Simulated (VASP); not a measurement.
Input of a VASP 6.6.1 run:

File POSCAR:

```
CdTe
1.0
    0.1371605029      3.3036291730      3.3036291730
    3.3036291730      0.1371605029      3.3036291730
    3.3036291730      3.3036291730      0.1371605029
Cd Te
1 1
Direct
    0.0043199939      0.0043199939      0.0043199939
    0.2456800061      0.2456800061      0.2456800061
```

File INCAR.step1:

```
SYSTEM = CdTe
ALGO = Normal
EDIFF = 1E-5
ENCUT = 520
GGA = PE
ISIF = 2
ISMEAR = 0
LASPH = .True.
LCHARG = .False.
LREAL = .False.
LWAVE = .True.
NBANDS = 16
NELM = 100
PREC = Accurate
SIGMA = 0.01
```

The input INCAR.step2:

```
SYSTEM = CdTe
ALGO = Normal
EDIFF = 1E-7
ENCUT = 520
GGA = PE
HFSCREEN = 0.2079
ISIF = 2
ISMEAR = 0
ISTART = 1
LASPH = .True.
LCHARG = .False.
LHFCALC = .True.
LREAL = .False.
LWAVE = .False.
NBANDS = 16
NELM = 100
PREC = Accurate
PRECFOCK = Normal
SIGMA = 0.01
```

KPOINTS

```
k-points
0
Gamma
  4 4 4
  0 0 0
```

Potentials or basis: VASP PAW PBE potentials, release 64 (Cd, Te).

The run is started by

```bash
$ cat potpaw_PBE.64/Cd/POTCAR potpaw_PBE.64/Te/POTCAR > POTCAR
$ cp INCAR.step1 INCAR
$ mpirun -np 1 vasp_std > vasp.out
$ cp INCAR.step2 INCAR
$ mpirun -np 1 vasp_std > vasp.out
```

Problem. Predict the largest force.

Solution. 0.021 eV/Å.

Problem. Predict the pressure.

Solution. 2.1 GPa.

Problem. Predict the band gap on the k mesh.

Solution. 1.39 eV, direct.

Stress tensor (GPa, compression positive):
```
 2.05 -0.88 -0.88
-0.88  2.05 -0.88
-0.88 -0.88  2.05
```

Caveat: the k mesh is coarse (spacing up to 0.43 Å⁻¹), so the values aren't converged, least of all with exact exchange; the PAW data sets were made with another functional, which shifts forces and pressure a little; spin-orbit coupling is left out, which moves the levels of the heavy elements.

Timing: the HSE06 single point behind this (2 atoms in its input) took 16 min (wall time) on one MPI rank of AMD EPYC 9R45 (Zen 5). The host was shared with other jobs.
